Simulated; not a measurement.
# InSb: the cost of one run

Method: DFT PBE, plane waves, PAW, scalar-relativistic, no spin polarisation.

## Step 1: The structure to begin with

The cell holds 8 atoms (In4Sb4): a = 7.742 Å, b = 7.671 Å, c = 4.481 Å, α = 88.73°, β = 89.59°, γ = 70.27°.

As a file:

```xyz
8
Lattice="-3.1385 3.1775 6.3243 3.1746 -3.0532 6.2802 3.1887 3.1475 0.0401" Properties=species:S:1:pos:R:3 pbc="T T T"
In    3.0815    3.0342    0.1262
Sb    0.0384    3.2358    9.4566
In    3.1546    0.2989    9.6035
In    3.1140    3.0402    6.3356
Sb    1.8479    1.6820    1.5376
Sb    1.7102   -1.4361    4.9874
Sb   -1.4807    1.8283    4.6558
In    1.4164    1.6350    7.8540
```

## Step 2: Molecular dynamics

Input file input.yaml:

```yaml
crystal:
  lattice:
    - [-3.138484, 3.17748, 6.324298]
    - [3.174557, -3.053158, 6.280174]
    - [3.188731, 3.14753, 0.040099]
  atoms:
    - { symbol: In, position: [0.006299, 0.007594, 0.96501] }
    - { symbol: Sb, position: [0.999076, 0.496499, 0.50107] }
    - { symbol: In, position: [0.529759, 0.992356, 0.52277] }
    - { symbol: In, position: [0.493377, 0.505865, 0.958541] }
    - { symbol: Sb, position: [0.108013, 0.132527, 0.553895] }
    - { symbol: Sb, position: [0.142957, 0.649999, 0.02993] }
    - { symbol: Sb, position: [0.629678, 0.106942, 0.048921] }
    - { symbol: In, position: [0.636165, 0.606987, 0.466038] }
kpoints:
  mp_grid: { grid: [2, 2, 3] }
magnetization:
  spin_polarized: false
scf:
  occupations: { method: fermi_dirac, width: 0.1 }
hamiltonian:
  pseudopotentials: { kind: paw }
  xc: pbe
basis:
  ecutwfc: 420
md:
  timestep: 1.0
  n_steps: 20
  ensemble: nvt_nose_hoover
  temperature: 300.0
  initial_velocities: maxwell_boltzmann
  seed: 121084
```

Command:

```sh
dft run input.yaml --threads 2 --pin off --max-ram 2560MiB --backend cpu --events-out ev --progress --plain --runs-dir out
```

What time and memory should one allow on 2 threads of Intel Xeon Platinum 8375C at 2.90GHz (Ice Lake), shared host?

About 58 s, with a peak of 0.66 GiB.
